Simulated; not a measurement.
Method: DFT PBE, scalar-relativistic, plane waves, PAW. All cells share a 420 eV cutoff and Γ-centred k meshes spaced at most about 0.3 Å⁻¹ (about 0.25 or finer for metals, 2π included). No spin polarisation.

These are static total energies at zero pressure.

Two forms of Ta₄In were relaxed alike.

A.

```cif
data_structure
_symmetry_space_group_name_H-M 'Cmme'
_symmetry_Int_Tables_number 67
_cell_length_a 3.3641
_cell_length_b 4.8079
_cell_length_c 23.8371
_cell_angle_alpha 90.000
_cell_angle_beta 90.000
_cell_angle_gamma 90.000
_cell_volume 385.54
loop_
_atom_site_label
_atom_site_type_symbol
_atom_site_symmetry_multiplicity
_atom_site_Wyckoff_symbol
_atom_site_fract_x
_atom_site_fract_y
_atom_site_fract_z
_atom_site_occupancy
Ta1 Ta 4 g 0.50000 0.25000 0.45181 1
Ta2 Ta 4 g 0.50000 0.25000 0.64467 1
Ta3 Ta 4 g 0.50000 0.75000 0.74160 1
Ta4 Ta 4 g 0.50000 0.25000 0.83556 1
In1 In 4 g 0.50000 0.75000 0.94004 1
```

B.

```cif
data_structure
_symmetry_space_group_name_H-M 'I4/m'
_symmetry_Int_Tables_number 87
_cell_length_a 7.3872
_cell_length_b 7.3872
_cell_length_c 3.4999
_cell_angle_alpha 90.000
_cell_angle_beta 90.000
_cell_angle_gamma 90.000
_cell_volume 191.00
loop_
_atom_site_label
_atom_site_type_symbol
_atom_site_symmetry_multiplicity
_atom_site_Wyckoff_symbol
_atom_site_fract_x
_atom_site_fract_y
_atom_site_fract_z
_atom_site_occupancy
Ta1 Ta 8 h 0.81022 0.59641 0.00000 1
In1 In 2 a 0.00000 0.00000 0.00000 1
```

**Question.** Which is lower in energy, and by how much?

**Answer.** B is lower, by 10 meV/atom. A has space group Cmme (No. 67), 19.3 Å³/atom and no gap on its mesh; B has Ta and In ordered on bcc sites, space group I4/m (No. 87), 19.1 Å³/atom and no gap. Counting all near atoms (those within 1.25 times the shortest distance at each site; a plus sign parts nearer from farther groups; a slash parts the counts of unlike sites), A has Ta 14/8+6, In 6+6 and B has Ta 14, In 8+6. Even the lower one lies +0.09 eV/atom against the reference forms of the elements (uncorrected), so neither is stable at this level. Both come from invented guesses. The lowest form computed isn't among them: it has Ta and In ordered on bcc sites, space group I4/mmm (No. 139), 18.9 Å³/atom and lies 28 meV/atom below the best shown.

The k mesh leaves some 4 meV/atom of noise in the energy of each metallic cell. Spin–orbit coupling, which can matter for Ta, is left out. Cells relaxed within their symmetry can be saddle points. Some types were kept out of the candidates beforehand, so the set may lack a known form.
